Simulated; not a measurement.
Trial structure of TiAl3N4, not yet relaxed:

```
Ti Al N
1.0
     3.30668    0.00000    0.00000
     0.00000    3.30668    0.00000
     0.00000    0.00000    9.35269
Ti Al N
1 3 4
Direct
  0.50000 0.50000 0.50000
  0.00000 0.00000 0.75000
  0.50000 0.50000 0.00000
  0.00000 0.00000 0.25000
  0.00000 0.00000 0.00000
  0.50000 0.50000 0.25000
  0.00000 0.00000 0.50000
  0.50000 0.50000 0.75000
```

All numbers below come from an electronic-structure code, DFT PBE, scalar-relativistic, plane waves, PAW. Plane waves to 420 eV, a k mesh through Γ of 6×6×2 on the computed 8-atom cell and Gaussian smearing (0.10 eV); collinear spin from starting moments 1.0 0.0 0.0 0.0 0.0 0.0 0.0 0.0 μB.

The zero of energy is the elements' standard structures at the same level (N₂ as a molecule); no fitted shifts are applied.

Question: Estimate its pressure, forces and energy as it stands.

Answer: The pressure is -41.9 GPa (the mean over three directions, positive in compression), the largest force is 0.30 eV/Å, and the energy is −0.49 eV/atom against the elements. The shortest distance is 2.34 Å.

Question: Is it a good guess?

Answer: A rough one: relaxing gains about 0.74 eV/atom (the start's value is from the coarse mesh, so the gain is rough) in 14 ionic steps and ends at −1.23 eV/atom on the finer mesh. The symmetry stays P4/mmm (No. 123). The volume per atom shrinks by 31.0 %, from 12.8 to 8.8 Å³. The shortest distance goes from 2.34 Å (Al–N and Ti–N) to 2.01 Å (Al–N). Conventional cell: a = 2.906 Å, c = 8.356 Å. Ti is surrounded by 6 N at 2.05–2.16 Å, 4 Ti at 2.91 Å and 8 Al at 2.97 Å; Al on a site of symmetry 4mm has 6 N at 2.04–2.14 Å, 8 Al at 2.89–2.91 Å and 4 Ti at 2.97 Å; N on a site of symmetry 4/mmm is surrounded by 6 Al at 2.04–2.05 Å; 3 more sites not described.

The last run used a 14×14×6 mesh (in the run's order of axes) for its 8-atom cell and Gaussian smearing of 0.10 eV. The relaxation can't lower the symmetry of the start, and the grade says only how near the guess is to its own end. Symmetry constrained the relaxation, so the result can be a saddle point.

Wall times with 8 atoms in the input, where recorded: PBE single point, 48 s; PBE cell relaxation (2 runs), 4.5 to 5.4 min each. They ran on one thread of Intel Xeon at 2.5 GHz (Skylake/Cascade Lake). Launch command: `dft run input.yaml --threads 1 --pin off --max-ram 2560MiB --backend cpu --events-out ev --progress --plain --runs-dir out`. Each time covers all that its run computed. The hosts were shared with other jobs. The program was a development build.
